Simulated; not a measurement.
All numbers below come from DFT PBE, scalar-relativistic, plane waves, PAW. All cells share a 420 eV cutoff and Γ-centred k meshes spaced at most about 0.3 Å⁻¹ (about 0.25 or finer for metals, 2π included). No spin polarisation.

All energies are static (0 K, no zero-point motion).

Compare these two cells of Si₄Ge₂Ru, each relaxed at this level.

A.

```cif
data_structure
_symmetry_space_group_name_H-M 'C2/m'
_symmetry_Int_Tables_number 12
_cell_length_a 7.7979
_cell_length_b 8.4098
_cell_length_c 4.1935
_cell_angle_alpha 90.000
_cell_angle_beta 112.153
_cell_angle_gamma 90.000
_cell_volume 254.71
loop_
_atom_site_label
_atom_site_type_symbol
_atom_site_symmetry_multiplicity
_atom_site_Wyckoff_symbol
_atom_site_fract_x
_atom_site_fract_y
_atom_site_fract_z
_atom_site_occupancy
Si1 Si 8 j 0.41923 0.75655 0.69070 1
Ge1 Ge 4 i 0.77881 0.00000 0.30925 1
Ru1 Ru 2 a 0.00000 0.00000 0.00000 1
```

B.

```cif
data_structure
_symmetry_space_group_name_H-M 'Cmcm'
_symmetry_Int_Tables_number 63
_cell_length_a 7.9857
_cell_length_b 7.9400
_cell_length_c 7.2367
_cell_angle_alpha 90.000
_cell_angle_beta 90.000
_cell_angle_gamma 90.000
_cell_volume 458.85
loop_
_atom_site_label
_atom_site_type_symbol
_atom_site_symmetry_multiplicity
_atom_site_Wyckoff_symbol
_atom_site_fract_x
_atom_site_fract_y
_atom_site_fract_z
_atom_site_occupancy
Si1 Si 8 g 0.26691 0.79159 0.75000 1
Si2 Si 8 e 0.66160 0.00000 0.50000 1
Ge1 Ge 8 f 0.50000 0.33965 0.47304 1
Ru1 Ru 4 c 0.50000 0.85483 0.25000 1
```

Problem. Which form is favoured at zero pressure, and by what margin per atom?

Solution. B is lower, by 63 meV/atom. A has space group C2/m (No. 12), 18.2 Å³/atom and no gap on its mesh; B has space group Cmcm (No. 63), 16.4 Å³/atom and no gap. A holds Si–Si nets (shortest 2.38 Å); B holds Si–Si chains (shortest 2.52 Å) and Ge–Ge pairs (shortest 2.58 Å). The denser one is the lower, and pressure would at first widen the difference. Even the lower one lies +0.05 eV/atom against the reference forms of the elements (uncorrected), so neither is stable at this level. In A, Si is surrounded by 3 Si at 2.38–2.52 Å, 1 Ru at 2.47 Å and 2 Ge at 2.56–2.66 Å; Ge is surrounded by 1 Ru at 2.52 Å, 4 Si at 2.56–2.66 Å and 1 Ru at 2.76 Å; around Ru lie 4 Si at 2.47 Å, 2 Ge at 2.52 Å and 2 Ge at 2.76 Å. In B, around Si on a site of symmetry m lie 1 Ru at 2.43 Å, 2 Si at 2.52 Å, 2 Ge at 2.68 Å, 2 Ge at 2.95 Å and 2 Si at 3.06 Å; around Ge lie 1 Ru at 2.53 Å, 1 Ge at 2.58 Å, 2 Si at 2.68 Å, 6 Si at 2.95–3.00 Å and 1 Ge at 3.23 Å; Ru is surrounded by 6 Si at 2.43–2.50 Å and 2 Ge at 2.53 Å; 1 more site not described. Both come from invented guesses.

Cells relaxed within their symmetry can be saddle points.
